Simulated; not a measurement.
All numbers below come from an electronic-structure code, DFT PBE, scalar-relativistic, plane waves, PAW. Settings: cutoff 420 eV, Γ-centred meshes spaced at most about 0.3 Å⁻¹, and about 0.25 Å⁻¹ or finer for metals (2π included), Gaussian smearing. No spin polarisation in the final relaxations.

Temperature and zero-point effects are left out. All come from trial cells, and lower structures may exist.

Question: Which of these relaxed structures of B2SbP3 is the lowest in energy?
1.

```
CELL_PARAMETERS angstrom
4.09126 0.00000 0.00000
0.00000 4.09126 0.00000
0.00000 0.00000 5.44646
ATOMIC_POSITIONS crystal
B 0.00000 0.50000 0.00000
B 0.50000 0.00000 0.00000
Sb 0.00000 0.00000 0.50000
P 0.50000 0.50000 0.00000
P 0.00000 0.00000 0.00000
P 0.50000 0.50000 0.50000
```

2.

```
CELL_PARAMETERS angstrom
5.62890 0.00000 0.00000
-2.81445 4.87477 0.00000
0.00000 0.00000 2.95247
ATOMIC_POSITIONS crystal
B 0.66667 0.33333 0.00000
B 0.33333 0.66667 0.00000
Sb 0.00000 0.00000 0.00000
P 0.50000 0.00000 0.50000
P 0.50000 0.50000 0.50000
P 0.00000 0.50000 0.50000
```

3.

```
CELL_PARAMETERS angstrom
3.16003 0.00000 0.00000
-1.58002 2.73667 0.00000
0.00000 0.00000 10.07128
ATOMIC_POSITIONS crystal
B 0.33333 0.66667 0.65472
B 0.66667 0.33333 0.34528
Sb 0.00000 0.00000 0.00000
P 0.00000 0.00000 0.50000
P 0.33333 0.66667 0.26664
P 0.66667 0.33333 0.73336
```

4.

```
CELL_PARAMETERS angstrom
4.36646 0.00000 0.00000
-2.18323 3.78147 0.00000
0.00000 0.00000 5.58439
ATOMIC_POSITIONS crystal
B 0.33333 0.66667 0.58088
B 0.66667 0.33333 0.58088
Sb 0.00000 0.00000 0.46307
P 0.33333 0.66667 0.93103
P 0.66667 0.33333 0.93103
P 0.00000 0.00000 0.98266
```

Answer: 3. It has space group P-3m1 (No. 164); the next, 1, with space group P4/mmm (No. 123), lies 255 meV/atom higher. Counting P atoms around B and Sb (those within 1.25 times the shortest such distance or 1.15 times the sum of covalent radii, 1.27 where that leaves under three; a plus sign parts nearer from farther groups; the shortest distance is added where it exceeds 1.18 times the sum of covalent radii), the lowest has B 3+3, Sb 6 from 3.2 Å and the next has B 4, Sb 6. Even the lowest lies +0.41 eV/atom against the elements.

Spin–orbit coupling, which can matter for Sb, is left out. Cells relaxed within their symmetry can be saddle points. Some structure types and database cells were kept out of the candidates from the start, so a known form may be missing.

Cost: 4 of the runs behind this (PBE cell relaxation; inputs of 6 atoms) took 2 to 4.5 min of wall time each, on one thread of Intel Xeon at 2.5 GHz (Skylake/Cascade Lake). Launch command: `dft run input.yaml --threads 1 --pin off --max-ram 2560MiB --backend cpu --events-out ev --progress --plain --runs-dir out`. The hosts were shared, so the times are rough. The program was a development build.
